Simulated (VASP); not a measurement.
NbC2, 3 atoms in the cell. It takes space group P6/mmm (No. 191, hexagonal). The conventional cell has a = 3.914 Å, b = 3.914 Å, c = 3.308 Å, α = 90.00°, β = 90.00°, γ = 120.00°. Around Nb (site symmetry 6/mmm) lie 12 C at 2.80 Å. Around C (site symmetry -6m2) lie 3 C at 2.26 Å. The cell was built by a generator and needn't be a form met in nature.

- Program: VASP 6.6.1
- Task: relaxation of cell and atoms
- Functional: PBE
- Potentials or basis: VASP PAW PBE potentials, release 64 (Nb_sv, C)
- Cutoff: 520 eV
- k mesh: 6 × 6 × 6
- Occupations: gaussian, width 0.15 eV
- Spin: no spin polarisation
- Further INCAR settings: PREC = Normal; ALGO = Fast; EDIFF = 0.0001; IBRION = 2; EDIFFG = -0.08; NSW = 24; ISIF = 3

Potentials or basis: VASP PAW PBE potentials, release 64 (Nb_sv, C).

Launch:

```sh
$ cat potpaw_PBE.64/Nb_sv/POTCAR potpaw_PBE.64/C/POTCAR > POTCAR
$ mpirun -np 1 vasp_std > vasp.out
```

Hardware: 1 thread of Intel(R) Xeon(R) Platinum 8259CL CPU @ 2.50GHz (Skylake/Cascade Lake), with other jobs on the host.

**Question.** How long does it take, and how much memory?

**Answer.** Wall time 64 s on 1 thread of Intel(R) Xeon(R) Platinum 8259CL CPU @ 2.50GHz (Skylake/Cascade Lake), on a shared host, peak memory 0.14 GiB. Counts: scf iterations 104, k points 28, ion steps 8.
